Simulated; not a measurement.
CsBr, CsCl type, relaxed with r2SCAN, was run in a PAW code under altered settings. All numbers are computed, without spin polarisation but where a row says otherwise.

```xyz
2
Lattice="4.3194 0.0000 0.0000 0.0000 4.3194 0.0000 0.0000 0.0000 4.3194" Properties=species:S:1:pos:R:3 pbc="T T T"
Cs    0.0000    0.0000    0.0000
Br    2.1597    2.1597    2.1597
```

The base run's other keys:
```yaml
kpoints:
  mp_grid: { grid: [4, 4, 4] }
hamiltonian:
  xc: hse06
scf:
  occupations: { method: fixed }
  n_extra_bands: 4
```

It takes 11 iterations with 1575 plane waves at 420 eV and 10 k points, and leaves a mean stress of +0.39 GPa. The gap over this mesh is 5.611 eV. It ran on 4 threads of Arm Neoverse N1, on a shared host.

Outcomes, with energy and stress as changes against the base:
```
                                 setting    outcome  ΔF (meV/atom)  Δ mean stress (GPa)  gap on the mesh (eV)  iterations  wall time
                    hamiltonian.xc: pbe0  converged              –                 -0.1                 6.313          10       15 s
               scf.exx.ecutfock_ratio: 1  converged            0.0                  0.0                 5.611          11       11 s
PBE hybrid, exx coeff 0.2, omega 0.5 1/Å  converged              –                 +0.1                 4.920          10       15 s
PBE hybrid, exx coeff 1.5, omega 0.1 1/Å    refused              –                    –                     –           –     0.04 s
                        basis.xc_grid: 1  converged            0.0                  0.0                 5.612          11       15 s
```
A dash marks a value that wasn't obtained or can't be compared. Stress is positive in compression. The base took 15 s.

- hamiltonian.xc: pbe0. The mean stress moves by -0.1 GPa and the gap on the mesh by +0.701 eV (to 6.313). It's another functional on the same cell, so totals aren't comparable.
- PBE hybrid, exx coeff 0.2, omega 0.5 1/Å. That is 20 % exact exchange, screened with ω = 0.5 1/Å, against HSE06's 25 % screened at 0.208 1/Å. The mean stress moves by +0.1 GPa and the gap on the mesh by -0.691 eV (to 4.920). Totals of different functionals aren't comparable.
- PBE hybrid, exx coeff 1.5, omega 0.1 1/Å. The program doesn't start. Error: invalid value for `hamiltonian.xc.exx.coeff`: must be finite and in (0, 1]; got 1.5

Within 1 meV an atom, 0.1 GPa and 0.005 eV of the base stay: scf.exx.ecutfock_ratio: 1; basis.xc_grid: 1.

Spin-orbit coupling is left out.

The stress of a hybrid is loosely converged in these runs.

The meshes of the hybrids are coarse, so their gaps aren't converged to the digits shown.
